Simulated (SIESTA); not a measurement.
TiAu2:

```
Ti Au
1.0
     3.14136    0.00000    0.00000
    -1.57068    2.72049    0.00000
     0.00000    0.00000    6.71679
Ti Au
1 2
Direct
  0.00000 0.00000 0.00000
  0.33333 0.66667 0.29933
  0.66667 0.33333 0.70067
```

The cell was built by a generator and needn't be a form met in nature.

```yaml
Program: SIESTA 5.4.2
Task: relaxation of cell and atoms
Functional: PBE
Potentials_or_basis: PseudoDojo 0.4 standard (PBE files)
Basis: TZP (energy shift 0.002 Ry)
Grid_cutoff: 800 Ry
Energy_shift: 0.002 Ry
k_mesh: 8 × 8 × 3
Occupations: fermi-dirac, width 0.05 eV
Spin: no spin polarisation
```

At the start: pressure -3.3 GPa; volume 19.13 Å³/atom.

Q: Where does the relaxation end?

A: Over 10 steps the energy falls by 59.2 meV/atom and the volume is 17.81 Å³/atom (-6.9 %); space group P-3m1 (No. 164, to 0.05 Å).

The path:
```tsv
step	energy change (eV)	largest force (eV/Å)	pressure (GPa)	volume (Å³)
1	0.0000	0.7295	-3.35	57.40
2	-0.0218	0.7098	-3.19	57.07
3	-0.0634	0.9774	6.72	51.29
4	-0.1477	0.3407	-1.25	54.68
5	-0.1658	0.1289	-0.12	53.89
6	-0.1688	0.0117	0.49	53.50
7	-0.1697	0.0205	0.38	53.52
8	-0.1761	0.0949	-0.88	53.76
9	-0.1766	0.0778	-0.83	53.73
10	-0.1775	0.0045	-0.14	53.43
```

Final structure:
```xyz
3
Lattice="3.0185 0.0000 0.0000 -1.5093 2.6141 0.0000 0.0000 0.0000 6.7714" Properties=species:S:1:pos:R:3 pbc="T T T"
Ti    0.0000    0.0000    0.0000
Au    0.0000    1.7427    2.1679
Au    1.5092    0.8714    4.6035
```

Caveat: semicore shells carry a single zeta, which can move pressures by several GPa and volumes by a few percent; the basis of atomic orbitals isn't converged, which shifts pressures, moduli and gaps.

Run time: the PBE cell relaxation behind this (3 atoms in its input) needed 12 min on one thread of Arm Neoverse V2. The host was shared with other jobs, which can slow a run.
